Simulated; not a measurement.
Level of theory: DFT PBE, scalar-relativistic, plane waves, PAW. All cells share a 420 eV cutoff and Γ-centred k meshes spaced about 0.3 Å⁻¹ or finer (0.25 for metals, 2π included). No spin polarisation.

These relaxed cells of Zn2CdSe3 both derive from the zinc-blende structure, more or less distorted, and differ in how Zn and Cd are arranged on its sites.

Cell 1.

```xyz
6
Lattice="4.1536 0.0000 0.0000 -2.0768 3.5972 0.0000 0.0000 0.0000 10.2543" Properties=species:S:1:pos:R:3 pbc="T T T"
Zn    0.0000    2.3981    3.4947
Zn    2.0768    1.1991    6.7519
Cd    0.0000    0.0000    0.0434
Se    0.0000    0.0000    2.7093
Se    2.0768    1.1991    9.2243
Se    0.0000    2.3981    5.9758
```

Cell 2.

```xyz
12
Lattice="3.5995 -6.2528 0.0000 3.5995 6.2528 0.0000 -2.3611 0.0000 6.7830" Properties=species:S:1:pos:R:3 pbc="T T T"
Zn    3.6168   -1.0385    2.5447
Zn    2.4362    1.0385    5.9362
Zn    2.4317   -3.0746    5.9321
Zn    3.6122    3.0746    2.5406
Cd    0.0161    1.0834    2.5542
Cd   -1.1645   -1.0834    5.9457
Se    2.3750    5.0881    3.2901
Se    2.5328    1.0222    3.4431
Se    1.1944   -5.0881    6.6815
Se    3.7134   -1.0222    0.0517
Se    2.3465   -2.9904    3.4326
Se    3.5271    2.9904    0.0412
```

**Question.** Which ordering is lower in energy, and by how much?

**Answer.** Cell 2 (Cc) is lower; cell 1 (P3m1) lies 15 meV/atom higher. Cell 2, 25.4 Å³/atom, gap 0.87 eV on its mesh: Zn on its first site is surrounded by 4 Se at 2.48–2.50 Å; Zn on its second site is surrounded by 4 Se at 2.48–2.51 Å; around Cd lie 4 Se at 2.66–2.67 Å; Se on its first site is surrounded by 2 Zn at 2.48 Å and 2 Cd at 2.66–2.67 Å; 2 more sites not described. Cell 1, 25.5 Å³/atom, gap 0.70 eV on its mesh: around Zn on its first site lie 4 Se at 2.48–2.52 Å; around Zn on its second site lie 4 Se at 2.47–2.52 Å; around Cd lie 4 Se at 2.63–2.67 Å; Se on its first site is surrounded by 3 Zn at 2.52 Å and 1 Cd at 2.67 Å; 2 more sites not described.

Kohn–Sham gaps at this level usually fall short of measured ones. With atoms moved at random, cell 2 came back. Cell 1 had no clear such test and can be a saddle point. Other orderings may lie lower.

Cost: 3 of the runs behind this (PBE cell relaxation; inputs of 6 to 12 atoms) took 2.8 to 19 min of wall time each, on one thread of Intel Xeon at 2.5 GHz (Skylake/Cascade Lake). Launch command: `dft run input.yaml --threads 1 --pin off --max-ram 2560MiB --backend cpu --events-out ev --progress --plain --runs-dir out`. The hosts were shared, and the program was a development build.
